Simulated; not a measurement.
Sb started on a Pb site in rocksalt PbS, 64 atoms, charge 0

All numbers come from an electronic-structure code (PAW, plane waves, no spin–orbit coupling) at the single k point (¼, ¼, ¼) without its symmetry partners. The atoms were relaxed with PBEsol in a fixed cell; other functionals are single points on those atoms unless said otherwise. The valence top and gap of the host come from its small cell on a dense mesh, with the band extrema sought between the mesh points, lined up by the mean potential, PBEsol gap 0.19 eV, r²SCAN gap 0.55 eV.

Cell: a = 11.800 Å, b = 11.800 Å, c = 11.800 Å, α = 90.00°, β = 90.00°, γ = 90.00°.

Nearest atoms after relaxation, from the placed atom (for vacancies from the middle of the vacant sites): S at 2.63 Å, S at 2.63 Å, S at 2.64 Å, S at 3.04 Å, S at 3.05 Å, S at 3.06 Å.

Chemical potentials μ are those of reference phases of the elements at zero temperature by the same functional (the usual solids, diamond for C, grey Sn, and the molecules H2, N2, O2, F2, Cl2, Br2 and S8).

```csv
functional,E(defect) − E(host) − Σ nμ + q·E_VBM (eV),monopole (eV),alignment (eV),formation energy at E_F = VBM (eV),moment (μB),"wall time, shared host"
PBEsol,1.60,0.00,0.00,1.60,0.9,24 s on NVIDIA GB300 (relaxation)
```

**Question.** Estimate the formation energy and moment that r²SCAN gives on these atoms.

**Answer.** 2.07 eV at E_F = VBM, moment 1.0 μB.

All elements are taken at their own reference at once; growth conditions shift these energies, within the limits that competing phases set.

One k point and a cell of this size can leave errors of several tenths of an eV in such numbers.
